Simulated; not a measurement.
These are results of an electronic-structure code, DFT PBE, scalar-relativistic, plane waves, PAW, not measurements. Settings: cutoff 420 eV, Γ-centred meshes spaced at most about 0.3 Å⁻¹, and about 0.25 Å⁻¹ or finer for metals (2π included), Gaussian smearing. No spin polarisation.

All energies are static (0 K, no zero-point motion).

Compare these two cells of Ca2AlO2, each relaxed at this level.

A.

Space group P4/mmm (No. 123). a = 4.110 Å, b = 4.110 Å, c = 5.452 Å, α = 90.00°, β = 90.00°, γ = 90.00°
```csv
atom,site,symmetry,x,y,z
Ca,2e,mmm.,0.0000,0.5000,0.5000
Al,1a,4/mmm,0.0000,0.0000,0.0000
O,2h,4mm,0.5000,0.5000,0.2708
```

B.

Space group P6/mmm (No. 191). a = 4.378 Å, b = 4.378 Å, c = 5.794 Å, α = 90.00°, β = 90.00°, γ = 120.00°
| atom | site | symmetry | x | y | z |
| --- | --- | --- | --- | --- | --- |
| Ca | 2c | -6m2 | 0.3333 | 0.6667 | 0.0000 |
| Al | 1b | 6/mmm | 0.0000 | 0.0000 | 0.5000 |
| O | 2e | 6mm | 0.0000 | 0.0000 | 0.2004 |

Question: Which form is favoured at zero pressure, and by what margin per atom?

Answer: A is lower, by 273 meV/atom. A has space group P4/mmm (No. 123), 18.4 Å³/atom and no gap on its mesh; B has space group P6/mmm (No. 191), 19.2 Å³/atom and no gap. Counting O atoms around Al and Ca (those within 1.25 times the shortest such distance or 1.15 times the sum of covalent radii; the shortest distance is added where it is long for a bond), A has Ca 4, Al 8 from 3.3 Å and B has Ca 6, Al 2. The denser one is the lower, and pressure would at first widen the difference. Both come from invented guesses. The lowest form computed isn't among them: it has space group P-3m1 (No. 164), 21.4 Å³/atom and lies 0.83 eV/atom below the best shown.

In P4/mmm, P6/mmm an odd number of electrons in the primitive cell allows no gap without spin; a larger cell or a magnetic state could open one. A magnetic state wasn't ruled out in cells without spin, among them P4/mmm, P6/mmm. Cells relaxed within their symmetry can be saddle points. Some structure types and database cells were kept out of the candidates from the start, so a known form may be missing.
